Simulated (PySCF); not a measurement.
Runs of PySCF 2.14.0 on COH2. The cell holds a molecule in a box, 4 atoms: a = 11.000 Å, b = 11.000 Å, c = 11.000 Å, α = 90.00°, β = 90.00°, γ = 90.00°. 

```tsv
task	level	three-body dispersion term	conv_tol	exxdiv	grid for exchange and correlation	frozen core bands	gap on the mesh (eV)
atomic charges	HSE06+D3	no	1e-07 Ha	ewald	Becke, atom-centred	-	5.95
CCSD(T) correlation energy	HF	-	1e-08 Ha	ewald	-	2	15.81
atomic charges	r2SCAN	-	1e-07 Ha	-	Becke, atom-centred	-	4.38
atomic charges	BP86+D3	no	1e-07 Ha	-	Becke, atom-centred	-	(b)
atomic charges	revTPSS+D3(OP)	no	1e-07 Ha	-	Becke, atom-centred	-	4.24
excitation energies (Tamm-Dancoff)	PBE0	-	1e-08 Ha	ewald	Becke, atom-centred	2	(a)
MP2 correlation energy	HF	-	1e-08 Ha	ewald	-	2	15.81
```

Alike in all rows: potentials or basis pob-tzvp-rev2 (all-electron); no spin polarisation; cell as given; k mesh 1 × 1 × 1; smearing fixed.

Problem. Estimate the missing entries.

Solution. (a) 6.78; (b) 3.81.

Caveats: this is a molecule in a periodic box at the Γ point, so its band gap is the HOMO-LUMO gap; the basis of atomic orbitals isn't converged, which shifts pressures, moduli and gaps; the basis is small and the box finite, so much correlation energy is missing and levels can be off by tenths of an eV (some runs); this program's HSE differs a little from the usual definition (some runs); the iterative solver can pass over a root and still report convergence (some runs).

Runs at the PBE level aren't shown here.

Timing: 7 timed runs behind this (inputs of 4 atoms) took 4.8 to 19 s of wall time each (median 5.9 s), on 2 threads of Intel Xeon at 2.7 GHz. The hosts were shared, so the times are rough.
